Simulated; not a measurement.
Set up this calculation, as the native input.

- Task: single point
- Functional: LDA
- Potentials or basis: built-in PAW
- Cutoff: 420 eV (not typed: the program's choice for these potentials)
- k mesh: 6 × 6 × 6
- Occupations: gaussian, width 0.05 eV
- Spin: collinear spin, random start
- Starting moments: [-0.1, 0.0] μB
- Hubbard terms: Ti d U = 2 eV
- Hubbard projectors: ortho-atomic (the default)
- Double counting: fll (the default)

TiS:

```
Ti S
1.0
     0.00000    2.96096    2.96096
     2.96096    0.00000    2.96096
     2.96096    2.96096    0.00000
Ti S
1 1
Direct
  0.00000 0.00000 0.00000
  0.25000 0.25000 0.25000
```

The cell comes from a database or a generator and needn't be the stable form of this composition.

The input as run:

input.yaml

```yaml
crystal:
  lattice:
    - [0.0, 2.96096475, 2.96096475]
    - [2.96096475, 0.0, 2.96096475]
    - [2.96096475, 2.96096475, 0.0]
  atoms:
    - { symbol: Ti, position: [0.0, 0.0, 0.0], spin: -0.1 }
    - { symbol: S, position: [0.25, 0.25, 0.25] }
hamiltonian:
  xc: lda
  pseudopotentials: { kind: paw }
  hubbard: { sites: [{ species: Ti, l: d, u_eff: 2.0 }] }
magnetization:
  spin_polarized: true
kpoints:
  mp_grid: { grid: [6, 6, 6] }
scf:
  occupations: { method: gaussian, width: 0.05 }
output:
  forces: true
  stress: true
  eigenvalues: true
  write_density: true
  write_potential: true
  elf: true
  volumetric_format: npy
```

Potentials or basis: built-in PAW.

Command:

```console
$ dft run input.yaml --threads 2 --pin off --max-ram 5632MiB --backend cpu --events-out ev --progress --plain --runs-dir out
```

It gave:

| Quantity | Value |
| --- | --- |
| Pressure | -7.3 GPa |
| Band gap on the k mesh | 0.18 eV, indirect (least direct gap 0.23 eV) |
| Net moment | -2.00 μB per cell |
| Absolute moment | 2.11 μB per cell |
| Site moments | Ti -1.55; S +0.04 μB |

Caveat: the magnetic or orbital state may not be the lowest; the PAW data sets come from PBE, with cores solved anew for the run's functional, which leaves a small shift of forces and pressure.

It took 7.6 s on 2 threads of Intel(R) Xeon(R) Platinum 8223CL CPU @ 3.00GHz (Skylake/Cascade Lake), with other jobs on the host, peak memory 0.47 GiB.
